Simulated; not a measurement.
## What a trial cell of SrCd relaxes into

Method: DFT PBE, scalar-relativistic, plane waves, PAW. Cutoff 420 eV, Γ-centred k mesh, Gaussian smearing, no spin polarisation in the final step.

SrCd was placed on the zinc blende structure type (F-43m, No. 216), with Sr in place of Zn, Cd in place of S, at a guessed volume.

```xyz
2
Lattice="0.0000 3.2374 3.2374 3.2374 0.0000 3.2374 3.2374 3.2374 0.0000" Properties=species:S:1:pos:R:3 pbc="T T T"
Sr    0.0000    0.0000    0.0000
Cd    4.8561    4.8561    4.8561
```

Cell and atoms relax at zero pressure; the relaxation can't lower the symmetry of the start. After a coarse first stage the cell is made exact in the group found at 0.06 Å.

The zero of energy is the elements' standard structures at the same level; no fitted shifts are applied.

Task: Describe the relaxed structure.

Result: It keeps F-43m (No. 216). The result has the zinc blende structure. Conventional cell: a = 7.532 Å. Around Sr lie 4 Cd at 3.26 Å; Cd is coordinated by 4 Sr at 3.26 Å.

Space group F-43m (No. 216). a = 7.532 Å, b = 7.532 Å, c = 7.532 Å, α = 90.00°, β = 90.00°, γ = 90.00°
```csv
atom,site,symmetry,x,y,z
Sr,4a,-43m,0.0000,0.0000,0.0000
Cd,4c,-43m,0.2500,0.2500,0.2500
```

Task: What are its volume, energy, density and gap?

Result: The volume per atom is 53.42 Å³, the density is 3.11 g/cm³ and the energy over the elements is 0.24 eV/atom. The gap on the 14×14×14 mesh is 0 eV (a metal).

The final run used a 14×14×14 mesh on its 2-atom cell and 0.10 eV smearing. For metals, differences of a few meV/atom aren't resolved. A structure relaxed within its symmetry needn't be a true minimum.

Cost: 3 runs of about 2.6 core-minutes in all, on Intel Xeon Platinum 8259CL (Skylake/Cascade Lake) (shared hosts).